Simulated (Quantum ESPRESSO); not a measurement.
A run of Quantum ESPRESSO 7.5:

The input pw.in:

```
&CONTROL
  calculation = 'scf'
  prefix = 'pwscf'
  outdir = './tmp'
  pseudo_dir = './pseudo'
  tprnfor = .true.
  disk_io = 'nowf'
/
&SYSTEM
  ibrav = 0
  nat = 2
  ntyp = 2
  ecutwfc = 88
  nbnd = 14
  input_dft = 'hse'
  occupations = 'smearing'
  smearing = 'fd'
  degauss = 0.00367493
  nqx1 = 2
  nqx2 = 4
  nqx3 = 4
  ecutfock = 176
/
&ELECTRONS
  conv_thr = 1d-07
  electron_maxstep = 120
  mixing_beta = 0.5
  adaptive_thr = .true.
/
ATOMIC_SPECIES
Ga    69.7230 Ga_ONCV_PBE-1.2.upf
As    74.9216 As_ONCV_PBE-1.2.upf
CELL_PARAMETERS bohr
  10.3109650370    0.0000000000    0.0000000000
   0.0000000000    4.6378752135    3.9252681847
   0.0000000000   -4.6378752135    3.9252681847
ATOMIC_POSITIONS bohr
Ga     0.0000000000    0.0000000000    1.0834247334
As     0.0000000000    0.0000000000    5.4506273227
K_POINTS automatic
2 4 4 0 0 0
```

Potentials or basis: SG15 PBE 1.2.

Run with:

```sh
$ OMP_NUM_THREADS=1 mpirun -n 2 pw.x -nk 2 -in pw.in > pw.out
```

Hardware: 2 MPI ranks on Arm Neoverse V1, with other jobs on the host.

Question: How long does it take, and how much memory?

Answer: Wall time 2.8 min on 2 MPI ranks on Arm Neoverse V1, on a shared host, peak memory 0.6 GiB a rank. Counts: scf iterations 10, k pools 2, bands 14, k points 14, g dense 41917.
